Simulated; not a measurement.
Level of theory: DFT PBE, scalar-relativistic, plane waves, PAW. Settings: cutoff 420 eV, Γ-centred meshes spaced at most about 0.3 Å⁻¹, and about 0.25 Å⁻¹ or finer for metals (2π included), Gaussian smearing. No spin polarisation.

All energies are static (0 K, no zero-point motion).

Compare these two cells of Mg₄Se, each relaxed at this level.

A. Space group P-3m1 (No. 164), trigonal, a = 3.636 Å, c = 21.220 Å. Mg on a site of symmetry -3m is surrounded by 6 Se at 2.68 Å; Mg on a site of symmetry 3m is surrounded by 3 Se at 2.67 Å and 3 Mg at 3.23 Å; Mg on a second site of symmetry 3m is surrounded by 6 Mg at 3.20–3.21 Å and 6 Mg at 3.64 Å; around Mg on a second site of symmetry -3m lie 6 Mg at 3.20 Å and 6 Mg at 3.64 Å; Se has 6 Mg at 2.67–2.68 Å; 1 more site not described.

B. Space group P-43m (No. 215), cubic, a = 5.108 Å. Mg has 1 Se at 2.56 Å and 3 Mg at 3.04 Å; Se is surrounded by 4 Mg at 2.56 Å.

**Question.** Which is lower in energy, and by how much?

**Answer.** A is lower, by 160 meV/atom. A has space group P-3m1 (No. 164), 24.3 Å³/atom and no gap on its mesh; B has space group P-43m (No. 215), 26.7 Å³/atom and no gap. Counting Mg atoms around Se (those within 1.25 times the shortest such distance or 1.15 times the sum of covalent radii), A has Se 6 and B has Se 4. The denser one is the lower, and pressure would at first widen the difference. Both come from invented guesses. Shaken at random and relaxed again, B came back.

Cells without such a test can be saddle points.
